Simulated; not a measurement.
All numbers below come from an electronic-structure code, DFT PBE, scalar-relativistic, plane waves, PAW. Settings: cutoff 420 eV, Γ-centred meshes spaced at most about 0.3 Å⁻¹, and about 0.25 Å⁻¹ or finer for metals (2π included), Gaussian smearing. No spin polarisation.

These are static total energies at zero pressure.

Two relaxed structures of Ga2SnSe3:

A.

Space group P-4m2 (No. 115). a = 3.966 Å, b = 3.966 Å, c = 9.835 Å, α = 90.00°, β = 90.00°, γ = 90.00°
| atom | site | symmetry | x | y | z |
| --- | --- | --- | --- | --- | --- |
| Ga | 2g | 2mm. | 0.0000 | 0.5000 | 0.6163 |
| Sn | 1a | -4m2 | 0.0000 | 0.0000 | 0.0000 |
| Se | 2g | 2mm. | 0.0000 | 0.5000 | 0.3486 |
| Se | 1b | -4m2 | 0.5000 | 0.5000 | 0.0000 |

B.

Space group P4mm (No. 99). a = 4.033 Å, b = 4.033 Å, c = 8.643 Å, α = 90.00°, β = 90.00°, γ = 90.00°
| atom | site | symmetry | x | y | z |
| --- | --- | --- | --- | --- | --- |
| Ga | 1a | 4mm | 0.0000 | 0.0000 | 0.9031 |
| Ga | 1b | 4mm | 0.5000 | 0.5000 | 0.6068 |
| Sn | 1b | 4mm | 0.5000 | 0.5000 | 0.2633 |
| Se | 1a | 4mm | 0.0000 | 0.0000 | 0.6078 |
| Se | 1a | 4mm | 0.0000 | 0.0000 | 0.2070 |
| Se | 1b | 4mm | 0.5000 | 0.5000 | 0.9120 |

**Question.** Which is lower in energy, and by how much?

**Answer.** B is lower, by 119 meV/atom. A has space group P-4m2 (No. 115), 25.8 Å³/atom and no gap on its mesh; B has space group P4mm (No. 99), 23.4 Å³/atom and no gap. Counting Se atoms around Ga and Sn (those within 1.25 times the shortest such distance or 1.15 times the sum of covalent radii, 1.27 where that leaves under three; a slash parts the counts of unlike sites), A has Ga 5, Sn 4 and B has Ga 5/6, Sn 5. Both come from invented guesses.

Weakly bound directions are ill-defined at this level, which has no dispersion term (P-4m2), and this can change margins and order among such cells. Cells relaxed within their symmetry can be saddle points.
